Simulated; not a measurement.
## Relaxation of WC-type ZrAs, step by step

Computed with an electronic-structure code (plane waves, PAW, 420 eV cutoff): PBE, scalar-relativistic, no spin polarisation, Γ-centred 10×10×10 mesh, 0.05 eV Gaussian smearing. The datasets are the program's generated set soft_2.

The start was a prototype's sites filled with these elements. The Crystallography Open Database lists the compound in space group P63/mmc, so this is a trial structure.

```yaml
crystal:
  lattice:
    - [3.6378297971, 0.0, 0.0]
    - [-1.8189148985, 3.1504530189, 0.0]
    - [0.0, 0.0, 3.5503416488]
  atoms:
    - { symbol: Zr, position: [0.0, 0.0, 0.0] }
    - { symbol: As, position: [0.6666666667, 0.3333333333, 0.5] }
basis:
  ecutwfc: 420
  ecutrho_ratio: 4
kpoints:
  mp_grid: { grid: [10, 10, 10] }
hamiltonian:
  xc: pbe
scf:
  occupations: { method: gaussian, width: 0.05 }
output:
  forces: true
  stress: true
  eigenvalues: true
relax:
  f_tol: 0.01
  max_steps: 60
  cell: { stress_tol: 0.04 }
```

Launched as:
```sh
dft run input.yaml --threads 2 --pin off --max-ram 2662MiB --backend cpu --events-out ev --progress --plain --runs-dir out
```

Positions (Å) and forces (eV/Å) at the first step:

```xyz
2
Lattice="3.638 0.000 0.000 -1.819 3.150 0.000 0.000 0.000 3.550" Properties=species:S:1:pos:R:3:forces:R:3 pbc="T T T"
Zr    0.000    0.000    0.000    0.000    0.000    0.000
As    1.819    1.050    1.775    0.000    0.000    0.000
```

Task: Where does the relaxation end?

Result: After 4 further evaluations the energy is 4.1 meV/atom lower and the largest force component 0.000 eV/Å; space group P-6m2.
```xyz
2
Lattice="3.685 0.000 0.000 -1.842 3.191 0.000 0.000 0.000 3.536" Properties=species:S:1:pos:R:3 pbc="T T T"
Zr    0.000    0.000    0.000
As    1.842    1.064    1.768
```

The course:

| step | E − E(end) (meV/atom) | largest force component (eV/Å) | P (GPa) | a (Å) | b (Å) | c (Å) | accepted |
| --- | --- | --- | --- | --- | --- | --- | --- |
| 1 | 4.13 | 0.000 | 2.19 | 3.638 | 3.638 | 3.550 | yes |
| 2 | 6.75 | 0.000 | -2.73 | 3.742 | 3.742 | 3.527 | no |
| 3 | 0.08 | 0.000 | -0.09 | 3.685 | 3.685 | 3.538 | yes |
| 4 | 0.08 | 0.000 | 0.01 | 3.685 | 3.685 | 3.536 | yes |
| 5 | 0.00 | 0.000 | 0.01 | 3.685 | 3.685 | 3.536 | yes |

Late in the path the plane-wave basis is renewed for the changed cell, which shifts energy and pressure at the same geometry (Pulay error), so rows before the renewal hold an offset.

Step 2 in full:

```xyz
2
Lattice="3.742 0.000 0.000 -1.871 3.241 0.000 0.000 0.000 3.527" Properties=species:S:1:pos:R:3:forces:R:3 pbc="T T T"
Zr    0.000    0.000    0.000    0.000    0.000    0.000
As    1.871    1.080    1.764    0.000    0.000    0.000
```

Run time: 15 s on 2 threads of Arm Neoverse V2, with other jobs on the host, peak memory 0.39 GiB.

The cell is a metal with an odd number of electrons, and spin polarisation wasn't tried.
